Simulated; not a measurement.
This run works on a generated trial structure, not on a known crystal.

Input and command of a plane-wave DFT calculation:

```yaml
crystal:
  lattice:
    - [3.9548544, 0.0, 0.0]
    - [0.0, 3.9548544, 5.59300873]
    - [0.0, -3.9548544, 5.59300873]
  atoms:
    - { symbol: Al, position: [0.5, 0.375, 0.375] }
    - { symbol: Al, position: [0.0, 0.375, 0.875] }
    - { symbol: Al, position: [0.0, 0.875, 0.375] }
    - { symbol: B, position: [0.5, 0.875, 0.875] }
    - { symbol: Sb, position: [0.0, 0.0, 0.0] }
    - { symbol: Sb, position: [0.5, 0.0, 0.5] }
    - { symbol: Sb, position: [0.5, 0.5, 0.0] }
    - { symbol: Sb, position: [0.0, 0.5, 0.5] }
basis:
  ecutwfc: 420
kpoints:
  mp_grid: { grid: [4, 4, 4] }
hamiltonian:
  xc: pbe
scf:
  occupations: { method: gaussian, width: 0.1 }
  lower_state_search: "off"
output:
  forces: true
  stress: true
  eigenvalues: true
relax:
  adjacent_minimum: "off"
  f_tol: 0.04
  max_steps: 70
  cell: { stress_tol: 0.4 }
```

```bash
dft run input.yaml --threads 1 --pin off --max-ram 2560MiB --backend cpu --events-out ev --progress --plain --runs-dir out
```

Processor: Arm Neoverse V1, 1 thread, on a host shared with other jobs.

Estimate time, memory and problem size.

About 110 s, peak memory 0.47 GiB. It solves 44 bands at 21 k points (after reduction by symmetry) with about 4229 plane waves (on the last cell), in 38 SCF iterations over 6 ionic steps.
